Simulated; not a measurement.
Computed with an electronic-structure code, DFT PBE, scalar-relativistic, plane waves, PAW. Settings: cutoff 420 eV, Γ-centred meshes spaced at most about 0.3 Å⁻¹, and about 0.25 Å⁻¹ or finer for metals (2π included), Gaussian smearing. No spin polarisation in the final relaxations.

Temperature and zero-point effects are left out.

Compare these two cells of BiSb₃O, each relaxed at this level.

A.

```cif
data_structure
_symmetry_space_group_name_H-M 'Pm-3m'
_symmetry_Int_Tables_number 221
_cell_length_a 4.9210
_cell_length_b 4.9210
_cell_length_c 4.9210
_cell_angle_alpha 90.000
_cell_angle_beta 90.000
_cell_angle_gamma 90.000
_cell_volume 119.17
loop_
_atom_site_label
_atom_site_type_symbol
_atom_site_symmetry_multiplicity
_atom_site_Wyckoff_symbol
_atom_site_fract_x
_atom_site_fract_y
_atom_site_fract_z
_atom_site_occupancy
Sb1 Sb 3 c 0.50000 0.50000 0.00000 1
Bi1 Bi 1 a 0.00000 0.00000 0.00000 1
O1 O 1 b 0.50000 0.50000 0.50000 1
```

B.

```cif
data_structure
_symmetry_space_group_name_H-M 'I-4m2'
_symmetry_Int_Tables_number 119
_cell_length_a 6.3209
_cell_length_b 6.3209
_cell_length_c 7.1141
_cell_angle_alpha 90.000
_cell_angle_beta 90.000
_cell_angle_gamma 90.000
_cell_volume 284.24
loop_
_atom_site_label
_atom_site_type_symbol
_atom_site_symmetry_multiplicity
_atom_site_Wyckoff_symbol
_atom_site_fract_x
_atom_site_fract_y
_atom_site_fract_z
_atom_site_occupancy
Sb1 Sb 4 f 0.00000 0.50000 0.02462 1
Sb2 Sb 2 b 0.00000 0.00000 0.50000 1
Bi1 Bi 2 a 0.00000 0.00000 0.00000 1
O1 O 2 d 0.50000 0.00000 0.25000 1
```

**Question.** Which is lower in energy, and by how much?

**Answer.** B is lower, by 112 meV/atom. A has the antiperovskite type, space group Pm-3m (No. 221), 23.8 Å³/atom and no gap on its mesh; B has space group I-4m2 (No. 119), 28.4 Å³/atom and no gap. Counting Bi or Sb atoms around O (for each partner element, those within 1.25 times its shortest distance or 1.15 times the sum of covalent radii, where it is the nearest in units of that sum or under 1.3; the shortest distance is added where it exceeds 1.18 times the sum of covalent radii), A has O 6 from 2.5 Å and B has O 2. The lower one is the more open, so pressure narrows the difference. Both come from invented guesses.

These runs have no spin–orbit coupling, which can matter for Bi and Sb. Cells relaxed within their symmetry can be saddle points.

Timing: of two of the runs behind this (PBE cell relaxation; inputs of 5 atoms), the shorter took 40 s of wall time and the longer 1.8 min, on one thread of Intel Xeon Platinum 8259CL (Skylake/Cascade Lake). Launch command: `dft run input.yaml --threads 1 --pin off --max-ram 2560MiB --backend cpu --events-out ev --progress --plain --runs-dir out`. The hosts were shared, and the program was a development build.
